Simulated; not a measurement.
System: YbS (rock salt type), 2 atoms in the cell.

These are results of PBE, all-electron LAPW, point nucleus (development build), not measurements.

k-mesh 6×6×6 Γ-centred; Fermi–Dirac smearing of 0.02 eV; no spin polarisation; no spin–orbit coupling.

```yaml
crystal:
  lattice:
    - [0.00000, 2.84000, 2.84000]
    - [2.84000, 0.00000, 2.84000]
    - [2.84000, 2.84000, 0.00000]
  atoms:
    - { symbol: Yb, position: [0.00000, 0.00000, 0.00000] }
    - { symbol: S, position: [0.50000, 0.50000, 0.50000] }
```
Lattice in Å, positions in fractions of it.

**Question.** Would the cell expand or shrink if it were free to relax?

**Answer.** The pressure is -2.81 GPa, so at these settings the cell is stretched and would shrink.

**Question.** Metal or insulator on this mesh?

**Answer.** No gap opens on the mesh: the bands overlap.

The k-mesh is modest, so these values aren't fully converged in k. The real crystal is a semiconductor; semilocal functionals such as PBE can close its gap, a known failure.
